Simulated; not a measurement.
Computed with DFT PBE, scalar-relativistic, plane waves, PAW. All cells share a 420 eV cutoff and Γ-centred k meshes spaced at most about 0.3 Å⁻¹ (about 0.25 or finer for metals, 2π included). No spin polarisation.

Temperature and zero-point effects are left out.

**Question.** Which of these relaxed structures of Cd2P is the lowest in energy?
A.

Space group Fm-3m (No. 225). a = 6.562 Å, b = 6.562 Å, c = 6.562 Å, α = 90.00°, β = 90.00°, γ = 90.00°
```tsv
atom	site	symmetry	x	y	z
Cd	8c	-43m	0.2500	0.7500	0.7500
P	4b	m-3m	0.5000	0.0000	0.0000
```

B.

Space group I4/mcm (No. 140). a = 7.001 Å, b = 7.001 Å, c = 5.193 Å, α = 90.00°, β = 90.00°, γ = 90.00°
```
atom  site  symmetry       x       y       z
  Cd    8h      m.2m  0.1502  0.6502  0.5000
   P    4a       422  0.0000  0.0000  0.7500
```

C.

Space group P4/nmm:1 (No. 129). a = 4.409 Å, b = 4.409 Å, c = 6.905 Å, α = 90.00°, β = 90.00°, γ = 90.00°
| atom | site | symmetry | x | y | z |
| --- | --- | --- | --- | --- | --- |
| Cd | 2a | -4m2 | 0.0000 | 0.0000 | 0.0000 |
| Cd | 2c | 4mm | 0.0000 | 0.5000 | 0.3634 |
| P | 2c | 4mm | 0.0000 | 0.5000 | 0.7538 |

D.

Space group P6/mmm (No. 191). a = 5.095 Å, b = 5.095 Å, c = 2.845 Å, α = 90.00°, β = 90.00°, γ = 120.00°
```csv
atom,site,symmetry,x,y,z
Cd,2d,-6m2,0.3333,0.6667,0.5000
P,1a,6/mmm,0.0000,0.0000,0.0000
```

**Answer.** A. The next of these, C, lies 49 meV/atom higher. Forms: A anti-fluorite type, Fm-3m; C P4/nmm; B I4/mcm; D P6/mmm. Counting P atoms around Cd (those within 1.25 times the shortest such distance or 1.15 times the sum of covalent radii; a plus sign parts nearer from farther groups; the shortest distance is added where it is long for a bond; a slash parts the counts of unlike sites): A has Cd 4; C has Cd 4/1+4; B has Cd 4 from 3.0 Å; D has Cd 6 from 3.3 Å. All come from invented guesses. The lowest form computed isn't among them: it has space group R-3m (No. 166), 23.0 Å³/atom and lies 35 meV/atom below the best shown. Even the lowest of the cells shown lies +0.12 eV/atom against the elements.

In Fm-3m, P6/mmm an odd number of electrons in the primitive cell allows no gap without spin; a larger cell or a magnetic state could open one. Cells relaxed within their symmetry can be saddle points. Some structure types and database cells were kept out of the candidates from the start, so a known form may be missing.
